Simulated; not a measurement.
The system is MgSe.

```xyz
2
Lattice="4.4903 0.0000 0.0000 -2.2451 3.8887 0.0000 0.0000 0.0000 2.7588" Properties=species:S:1:pos:R:3 pbc="T T T"
Mg    0.0000    0.0000    0.0000
Se    2.2451    1.2962    1.3794
```

The cell was built by a generator and needn't be a form met in nature.

| Quantity | Value |
| --- | --- |
| Program | unnamed code |
| Task | relaxation of cell and atoms |
| Functional | revPBE |
| Dispersion | D3(BJ) |
| Potentials or basis | built-in PAW |
| Cutoff | 420 eV (not typed: the program's choice for these potentials) |
| k mesh | 7 × 7 × 10 |
| Occupations | fermi-dirac, width 0.05 eV |
| Spin | no spin polarisation |

At the start: volume 24.09 Å³/atom.

**Question.** Where does the relaxation end?

**Answer.** It ends after 12 steps and the volume is 20.43 Å³/atom (-15.2 %); space group P-6m2 (No. 187, to 0.05 Å).

Step by step:
```
step  energy change (eV)  largest force (eV/Å)  volume (Å³)
   1              0.0000                0.0000        48.17
   2             -0.2772                0.0000        46.66
   3             -0.6551                0.0000        46.04
   4             -1.1373                0.0000        43.12
   5             -1.4157                0.0000        41.41
   6             -1.4828                0.0000        40.34
   7             -1.4840                0.0000        40.68
   8             -1.4840                0.0000        40.72
   9             -1.4916                0.0000        40.72
  10             -1.4920                0.0000        40.85
  11             -1.4920                0.0000        40.86
  12             -1.4920                0.0000        40.86
```

Final structure:
```
Mg Se
1.0
     3.70819    0.00000    0.00000
    -1.85410    3.21139    0.00000
     0.00000    0.00000    3.43139
Mg Se
1 1
Direct
  0.00000 0.00000 0.00000
  0.66667 0.33333 0.50000
```

Caveat: the volume moved by over 15 %; the plane-wave basis is chosen anew once the cell has moved, so the energies of steps on either side of that aren't comparable; the PAW data sets come from PBE, with cores solved anew for the run's functional, which leaves a small shift of forces and pressure.

The revPBE+D3(BJ) cell relaxation behind this (2 atoms in its input) took 22 s on 2 threads of AMD EPYC 7R43 (Zen 3), with a peak memory of 0.41 GiB. Launch command: `dft run input.yaml --threads 2 --pin off --max-ram 5632MiB --backend cpu --events-out ev --progress --plain --runs-dir out`. The host was shared, so the time is rough. The program was a development build.
